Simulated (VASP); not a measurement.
# Si: deformation potentials

Si, Fd-3m (no. 227), 2 atoms in the cell. LDA, deformation potentials by finite strains; PAW potentials Si (LDA set).

Variation: hydrostatic, xx deformation; Step (strain; for the hydrostatic kind the relative change of volume): 0.01; Strains: hydrostatic, xx.

## Input

INCAR.step1:
```
PREC = Accurate
ENCUT = 320
EDIFF = 1E-8
LREAL = False
LASPH = True
LWAVE = False
LCHARG = False
ALGO = Normal
NELM = 100
ISMEAR = 0
SIGMA = 0.01
EFERMI = MIDGAP
GGA = CA
IBRION = 2
ISIF = 3
NSW = 60
EDIFFG = -0.001
```

INCAR.step2, as INCAR.step1 but for:
```
- IBRION = 2
- ISIF = 3
- NSW = 60
- EDIFFG = -0.001
+ ISYM = 0
+ NBANDS = 12
```

INCAR.step3, as INCAR.step2 but for:
```
- ISYM = 0
+ ICORELEVEL = 1
```

INCAR.step5, as INCAR.step3 but for:
```
- ICORELEVEL = 1
- NBANDS = 12
+ IBRION = 2
+ ISIF = 2
+ NSW = 40
+ EDIFFG = -0.001
```

KPOINTS.step1:
```
k-points
0
Gamma
  10 10 10
```

KPOINTS.step3:
```
k-points
0
Gamma
  7 7 7
```

KPOINTS_OPT:
```
Gamma, valence top, conduction bottom
5
Reciprocal
 0.0000000000  0.0000000000  0.0000000000 1
 0.0000000000  0.0000000000  0.0000000000 1
 0.4000000000  0.4000000000  0.0000000000 1
 0.0000000000  0.4000000000  0.4000000000 1
 0.4000000000  0.0000000000  0.4000000000 1
```

POSCAR.step1:
```
Si
1.0
    0.0000000000      2.7218511865      2.7218511865
    2.7218511865      0.0000000000      2.7218511865
    2.7218511865      2.7218511865      0.0000000000
Si
2
Direct
    0.5000000000      0.5000000000      0.5000000000
    0.7500000000      0.7500000000      0.7500000000
```

POSCAR.step2:
```
Si
 1.0000000000000000
     0.0000000000000000    2.7007633998638916    2.7007633998638916
     2.7007633998638916    0.0000000000000000    2.7007633998638916
     2.7007633998638916    2.7007633998638916    0.0000000000000000
 Si
   2
Direct
  0.5000000000000000  0.5000000000000000  0.5000000000000000
  0.7500000000000000  0.7500000000000000  0.7500000000000000
```

POSCAR.step3:
```
Si
 1.0000000000000000
     0.0000000000000000    2.6917758427812934    2.6917758427812934
     2.6917758427812934    0.0000000000000000    2.6917758427812934
     2.6917758427812934    2.6917758427812934    0.0000000000000000
 Si
   2
Direct
  0.5000000000000000  0.5000000000000000  0.5000000000000000
  0.7500000000000000  0.7500000000000000  0.7500000000000000
```

POSCAR.step4:
```
Si
 1.0000000000000000
     0.0000000000000000    2.7097809654564959    2.7097809654564959
     2.7097809654564959    0.0000000000000000    2.7097809654564959
     2.7097809654564959    2.7097809654564959    0.0000000000000000
 Si
   2
Direct
  0.5000000000000000  0.5000000000000000  0.5000000000000000
  0.7500000000000001  0.7500000000000001  0.7500000000000001
```

POSCAR.step5:
```
Si
 1.0000000000000000
     0.0000000000000000    2.7007633998638916    2.7007633998638916
     2.6737557658652524    0.0000000000000000    2.7007633998638916
     2.6737557658652524    2.7007633998638916    0.0000000000000000
 Si
   2
Direct
  0.5000000000000001  0.4999999999999999  0.4999999999999999
  0.7500000000000000  0.7500000000000000  0.7500000000000000
```

POSCAR.step6:
```
Si
   1.00000000000000
     0.0000000000000000    2.7007633998638916    2.7007633998638916
     2.6737557658652524    0.0000000000000000    2.7007633998638916
     2.6737557658652524    2.7007633998638916    0.0000000000000000
  Si
     2
Direct
     0.5000000000000000    0.5000000000000000    0.5000000000000000
     0.7500000000000000    0.7500000000000000    0.7500000000000000
```

POSCAR.step7:
```
Si
 1.0000000000000000
     0.0000000000000000    2.7007633998638916    2.7007633998638916
     2.7277710338625307    0.0000000000000000    2.7007633998638916
     2.7277710338625307    2.7007633998638916    0.0000000000000000
 Si
   2
Direct
  0.5000000000000000  0.5000000000000000  0.5000000000000000
  0.7500000000000000  0.7499999999999999  0.7500000000000000
```

POSCAR.step8:
```
Si
   1.00000000000000
     0.0000000000000000    2.7007633998638916    2.7007633998638916
     2.7277710338625307    0.0000000000000000    2.7007633998638916
     2.7277710338625307    2.7007633998638916    0.0000000000000000
  Si
     2
Direct
     0.5000000000000000    0.5000000000000000    0.5000000000000000
     0.7500000000000000    0.7500000000000000    0.7500000000000000
```

Commands (each step's output is kept before the next begins):
```
cat potpaw_LDA.64/Si/POTCAR > POTCAR
cp INCAR.step1 INCAR
cp KPOINTS.step1 KPOINTS
cp POSCAR.step1 POSCAR
mpirun -np 2 vasp_std > vasp.out
cp CONTCAR POSCAR
cp INCAR.step2 INCAR
cp POSCAR.step2 POSCAR
mpirun -np 2 vasp_std > vasp.out
cp INCAR.step3 INCAR
cp KPOINTS.step3 KPOINTS
cp POSCAR.step3 POSCAR
mpirun -np 2 vasp_std > vasp.out
cp POSCAR.step4 POSCAR
mpirun -np 2 vasp_std > vasp.out
cp INCAR.step5 INCAR
cp POSCAR.step5 POSCAR
mpirun -np 2 vasp_std > vasp.out
cp INCAR.step3 INCAR
cp POSCAR.step6 POSCAR
mpirun -np 2 vasp_std > vasp.out
cp INCAR.step5 INCAR
cp POSCAR.step7 POSCAR
mpirun -np 2 vasp_std > vasp.out
cp INCAR.step3 INCAR
cp POSCAR.step8 POSCAR
mpirun -np 2 vasp_std > vasp.out
```

## Result

- Gap deformation potential per relative change of volume (eV): 1.64
- The same for the direct gap at Gamma per relative change of volume (eV): -0.41
- Gap deformation potential per strain xx, mean over the states that are equal without strain (eV): 1.63

Shift of the valence top, mean over its states that are equal at rest, against the deepest core levels (eV):

| k point | per relative change of volume | per strain xx |
|---|---|---|
| 0.000 0.000 0.000 | 3.89 | 3.90 |

Shift of the conduction bottom, mean over its states that are equal at rest, against the deepest core levels (eV):

| k point | per relative change of volume | per strain xx |
|---|---|---|
| 0.400 0.400 0.000 | 5.53 | 2.50 |
| 0.000 0.400 0.400 | 5.53 | 11.57 |
| 0.400 0.000 0.400 | 5.53 | 2.50 |

Limits: Shifts of single edges take the deepest core levels as the reference, which a strain moves a little too; edges are followed at points of the search mesh, which may miss the true minimum.

VASP 6.6.1 took 118 s on 2 cores (Intel Xeon Platinum 8259CL @ 2.50GHz (Skylake/Cascade Lake)), a shared host.
